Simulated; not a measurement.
Level of theory: DFT PBE, scalar-relativistic, plane waves, PAW. All cells share a 420 eV cutoff and Γ-centred k meshes spaced at most about 0.3 Å⁻¹ (about 0.25 or finer for metals, 2π included). Collinear spin in cells that started with moments and kept them past the coarse steps, no spin elsewhere.

Each of these unrelaxed guesses is relaxed in cell and atoms within its symmetry. A guess keeps its type if space group and coordination stay and the shape of the cell changes little (axis ratios within about 15 %, angles within 6°); the volume may change.

1. Ga2GeO2

Space group P4_2/mmc (No. 131). a = 3.888 Å, b = 3.888 Å, c = 7.979 Å, α = 90.00°, β = 90.00°, γ = 90.00°
```json
{"atom": "Ga", "site": "4k", "symmetry": "m2m.", "x": "0.5000", "y": "0.1846", "z": "0.0000"}
{"atom": "Ge", "site": "2e", "symmetry": "-4m2", "x": "0.0000", "y": "0.0000", "z": "0.7500"}
{"atom": "O", "site": "4m", "symmetry": "m2m.", "x": "0.2190", "y": "0.5000", "z": "0.0000"}
```

2. SiC5

Space group P-3m1 (No. 164). a = 2.653 Å, b = 2.653 Å, c = 12.999 Å, α = 90.00°, β = 90.00°, γ = 120.00°
| atom | site | symmetry | x | y | z |
| --- | --- | --- | --- | --- | --- |
| Si | 1b | -3m. | 0.0000 | 0.0000 | 0.5000 |
| C | 1a | -3m. | 0.0000 | 0.0000 | 0.0000 |
| C | 2d | 3m. | 0.3333 | 0.6667 | 0.8333 |
| C | 2d | 3m. | 0.6667 | 0.3333 | 0.6667 |

3. Co5W (collinear spin from parallel moments)

Space group P4/mmm (No. 123). a = 2.541 Å, b = 2.541 Å, c = 10.782 Å, α = 90.00°, β = 90.00°, γ = 90.00°
```
atom  site  symmetry       x       y       z
  Co    2h       4mm  0.5000  0.5000  0.1667
  Co    2g       4mm  0.0000  0.0000  0.3333
  Co    1d     4/mmm  0.5000  0.5000  0.5000
   W    1a     4/mmm  0.0000  0.0000  0.0000
```

Question: Which guesses survive the relaxation?

Answer: Guess 3 keeps its type.

```tsv
guess	kept	start group	end group	V start (Å³/atom)	V end	b/a and c/a, end over start	nearest neighbours start	nearest neighbours end
1	no	P4_2/mmc	P4_2/mmc	12.1	14.3	1.00, 0.39	Ga 3, Ge 16, O 3	Ga 4, Ge 2, O 4
2	no	P-3m1	P6/mmm	13.2	14.5	-	C 12, Si 12	C 3/6, Si 6
3	yes	P4/mmm	P4/mmm	11.6	11.8	1.00, 0.93	Co 12, W 12	Co 12, W 12
```

Neighbours count within 15 % of an atom's shortest distance; end groups are read at 0.02 Å (0.05 Å in metals).

No dispersion correction is applied, so the spacing and binding between layers, chains or molecules are poorly described (SiC5 P6/mmm). Spin–orbit coupling, which can matter for W, is left out. The magnetic state reached may not be the lowest. Cells relaxed within their symmetry can be saddle points.

In counts of neighbours, a slash parts the counts of unlike sites.

Timing: 3 of the runs behind this (PBE cell relaxation; inputs of 6 to 10 atoms) took 52 s to 19 min of wall time each, on one thread of AMD EPYC (Zen 3) or Intel Xeon at 2.5 GHz (Skylake/Cascade Lake). Launch command: `dft run input.yaml --threads 1 --pin off --max-ram 2560MiB --backend cpu --events-out ev --progress --plain --runs-dir out`. The hosts were shared with other jobs. The program was a development build.
